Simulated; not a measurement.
## Structures of Sn2S3: which is lowest?

Plane-wave DFT with scalar-relativistic PAW potentials, cutoff 420 eV, Γ-centred meshes chosen by cell and gap, Gaussian smearing with energies taken to zero width. Every cell was relaxed (cell and atoms) in a run of its own, within the symmetry of its start. Functional: PBE.

Relaxed structures (starts from databases or built by putting these elements on another compound's sites):
A. R-3m, 5 atoms in the computed cell, a = 3.907 Å, c = 29.796 Å; sites (symmetry × multiplicity) Sn 3m × 6, S -3m × 3 + 3m × 6; start: built
B. P-3m1, 5 atoms in the computed cell, a = 3.909 Å, c = 9.696 Å; sites (symmetry × multiplicity) Sn 3m. × 2, S -3m. × 1 + 3m. × 2; start: built

Rank them by energy. Could pressure change the order?

| structure | group | E − E(lowest) (meV/atom) | V (Å³/atom) | gap on mesh (eV) |
| --- | --- | --- | --- | --- |
| B | P-3m1 | 0.0 | 25.66 | 0.00 |
| A | R-3m | 0.8 | 26.26 | 0.00 |

B and A are level within the 5 meV/atom that separate runs leave open. The two lowest differ in volume by under 3 %, too little for a first-order estimate of what pressure does to that pair (other pairs aren't weighed here). Other structures may lie lower than all of these, and vibrations aren't counted.

Each cell of Sn2S3 holds layers, and where no dispersion correction was added their binding is poorly described.

Timing: of two timed runs behind this (PBE cell relaxation; inputs of 5 atoms), the shorter took 84 s of wall time and the longer 5.5 min, on one thread of Arm Neoverse V1. Launch command: `dft run input.yaml --threads 1 --pin off --max-ram 2560MiB --backend cpu --events-out ev --progress --plain --runs-dir out`. The hosts were shared with other jobs. The program was a development build.
